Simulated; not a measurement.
This TlHg3S2 structure is the end of a relaxation. The cell was found from a proposed guess, not taken from experiment.

The calculation used an electronic-structure code, DFT PBE, scalar-relativistic, plane waves, PAW. Cutoff 420 eV, Γ-centred mesh, Gaussian smearing, no spin polarisation.

```yaml
crystal:
  lattice:
    - [4.14778, 0.00000, 0.00000]
    - [-2.07389, 3.59208, 0.00000]
    - [0.00000, 0.00000, 10.46671]
  atoms:
    - { symbol: Tl, position: [0.00000, 0.00000, 0.00000] }
    - { symbol: Hg, position: [0.33333, 0.66667, 0.68396] }
    - { symbol: Hg, position: [0.66667, 0.33333, 0.31604] }
    - { symbol: Hg, position: [0.00000, 0.00000, 0.50000] }
    - { symbol: S, position: [0.66667, 0.33333, 0.79700] }
    - { symbol: S, position: [0.33333, 0.66667, 0.20300] }
```

Energies over the elements count from the elements' standard structures at the same level, with no fitted energy shifts. The references include crystalline Hg.

Q: Find its symmetry and describe it.

A: P-3m1 (No. 164). Conventional cell: a = 4.148 Å, c = 10.467 Å. Tl is surrounded by 6 S at 3.20 Å, 6 Hg at 4.08 Å and 6 Tl at 4.15 Å; Hg on a site of symmetry 3m is surrounded by 3 S at 2.67 Å and 3 Hg at 3.07 Å; Hg on a site of symmetry -3m is surrounded by 6 Hg at 3.07 Å; S has 3 Hg at 2.67 Å and 3 Tl at 3.20 Å.

Q: How far does it lie from the elements in energy?

A: −0.07 eV/atom. It lies below the elements, which doesn't yet make it stable against other compounds or structures.

Q: Is it a metal?

A: Yes, bands cross the Fermi level on the 12×12×4 mesh.

The last run used a 12×12×4 mesh (in the run's order of axes) for its 6-atom cell and Gaussian smearing of 0.10 eV. Spin–orbit coupling, which can matter for Hg and Tl, is left out. An odd number of electrons in the primitive cell allows no gap without spin; a larger cell or a magnetic state could open one. The reference form of S is held partly by dispersion forces, which this level lacks. A structure relaxed within its symmetry needn't be a true minimum.

Timing: 3 of the runs behind this (PBE cell relaxation; inputs of 6 atoms) took 20 to 94 s of wall time each, on one thread of Arm Neoverse V2. Launch command: `dft run input.yaml --threads 1 --pin off --max-ram 2560MiB --backend cpu --events-out ev --progress --plain --runs-dir out`. The hosts were shared, so the times are rough. The program was a development build.
